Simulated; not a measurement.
Level of theory: DFT PBE, scalar-relativistic, plane waves, PAW. Cutoff 420 eV, Γ-centred meshes of about 0.25 Å⁻¹ or finer for metals and 0.3 Å⁻¹ for insulators (2π included), Gaussian smearing. No spin polarisation.

Temperature and zero-point effects are left out.

Compare these two cells of LiBe4, each relaxed at this level.

A.

```cif
data_structure
_symmetry_space_group_name_H-M 'Fmmm'
_symmetry_Int_Tables_number 69
_cell_length_a 2.6057
_cell_length_b 3.5749
_cell_length_c 18.8383
_cell_angle_alpha 90.000
_cell_angle_beta 90.000
_cell_angle_gamma 90.000
_cell_volume 175.48
loop_
_atom_site_label
_atom_site_type_symbol
_atom_site_symmetry_multiplicity
_atom_site_Wyckoff_symbol
_atom_site_fract_x
_atom_site_fract_y
_atom_site_fract_z
_atom_site_occupancy
Li1 Li 4 a 0.00000 0.00000 0.00000 1
Be1 Be 8 i 0.00000 0.00000 0.39002 1
Be2 Be 8 i 0.50000 0.00000 0.29670 1
```

B.

```cif
data_structure
_symmetry_space_group_name_H-M 'R-3m:H'
_symmetry_Int_Tables_number 166
_cell_length_a 3.6544
_cell_length_b 3.6544
_cell_length_c 11.2113
_cell_angle_alpha 90.000
_cell_angle_beta 90.000
_cell_angle_gamma 120.000
_cell_volume 129.66
loop_
_atom_site_label
_atom_site_type_symbol
_atom_site_symmetry_multiplicity
_atom_site_Wyckoff_symbol
_atom_site_fract_x
_atom_site_fract_y
_atom_site_fract_z
_atom_site_occupancy
Li1 Li 3 b 0.66667 0.33333 0.83333 1
Be1 Be 6 c 0.00000 0.00000 0.90625 1
Be2 Be 6 c 0.00000 0.00000 0.70117 1
```

Question: Which is lower in energy, and by how much?

Answer: B is lower, by 35 meV/atom. A has Li and Be ordered on bcc sites, space group Fmmm (No. 69), 8.8 Å³/atom and no gap on its mesh; B has Li and Be ordered on bcc sites, space group R-3m (No. 166), 8.6 Å³/atom and no gap. Counting all near atoms (those within 1.25 times the shortest distance at each site; a plus sign parts nearer from farther groups; a slash parts the counts of unlike sites), A has Li 4+10, Be 6+6/8+6 and B has Li 8+6, Be 8+3/8+6. Even the lower one lies +0.10 eV/atom against the reference forms of the elements (uncorrected), so neither is stable at this level. In A, around Li lie 4 Li at 2.21 Å, 4 Be at 2.45 Å, 2 Li at 2.61 Å and 4 Be at 2.74 Å; Be on its first site is surrounded by 6 Be at 2.19–2.21 Å, 2 Li at 2.45 Å, 4 Be at 2.51–2.61 Å and 2 Li at 2.74 Å; around Be on its second site lie 8 Be at 2.19–2.21 Å and 6 Be at 2.51–2.61 Å. In B, Li has 8 Be at 2.26 Å and 6 Be at 2.58 Å; Be on its first site has 5 Be at 2.10–2.30 Å, 3 Li at 2.26 Å and 6 Be at 2.55–2.67 Å; Be on its second site is surrounded by 7 Be at 2.21–2.30 Å, 1 Li at 2.26 Å, 3 Be at 2.55 Å and 3 Li at 2.58 Å. Both come from trial cells of a structure search.

With atoms moved at random, B came back. A had no clear such test and can be a saddle point.

Wall-clock times, where recorded: PBE cell relaxation (2 runs, 5 atoms), 24 to 83 s each on one thread; PBE phonon run, 2.8 min on 3 threads. They ran on Arm Neoverse V1. Launch command of the longest: `dft run input.yaml --threads 3 --pin off --max-ram 7680MiB --backend cpu --events-out ev --progress --plain --runs-dir out`. The times give a sense of scale, and aren't a controlled comparison. The hosts were shared, and the program was a development build.
